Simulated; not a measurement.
# HgSe across functionals

```yaml
crystal:
  lattice:
    - [0.00000, 3.13078, 3.13078]
    - [3.13078, 0.00000, 3.13078]
    - [3.13078, 3.13078, 0.00000]
  atoms:
    - { symbol: Hg, position: [0.00000, 0.00000, 0.00000] }
    - { symbol: Se, position: [0.25000, 0.25000, 0.25000] }
```

Atom numbers follow the list: Hg1, Se2.

Conventional cell: a = 6.262 Å, b = 6.262 Å, c = 6.262 Å, α = 90.00°, β = 90.00°, γ = 90.00°. Hg (atom 1) is surrounded by 4 Se at 2.71 Å. Se (atom 2) has 4 Hg at 2.71 Å as nearest neighbours.

The cell was built from the zincblende type and relaxed in the same program, and has space group F-43m; it needn't be a known or the stable phase.

No spin–orbit coupling, which matters for the heavy atoms here.

One fixed cell is solved with several functionals by LAPW (all electrons), scalar-relativistically. A positive pressure means that the functional wants a larger cell.

Numerical set-up: a Γ-centred 11×11×11 k mesh, Fermi–Dirac smearing of 0.03 eV, basis error target 1 meV/atom, no spin polarisation.

Problem. One of the runs gave P (GPa) = -0.03, lowest level at Γ above −25 eV, from the valence-band top or, without a gap, the Fermi level (eV) = -12.92. Which setting was it?
A. PBE
B. r²SCAN
C. LDA
D. PBEsol

Solution. A. The full set:
| setting | P (GPa) | lowest level at Γ above −25 eV, from the valence-band top or, without a gap, the Fermi level (eV) |
| --- | --- | --- |
| PBE | -0.03 | -12.92 |
| LDA | -4.39 | -13.00 |
| PBEsol | -2.74 | -12.95 |
| r²SCAN | -1.72 | -13.37 |

Timing: 4 timed runs behind this (inputs of 2 atoms) took 37 to 48 s of wall time each, on one thread (processor not recorded). Launch command of the longest: `dft run input.yaml --threads 1 --pin off --max-ram 2048MiB --backend cpu --events-out ev --progress --plain --runs-dir out`. The program was a development build.
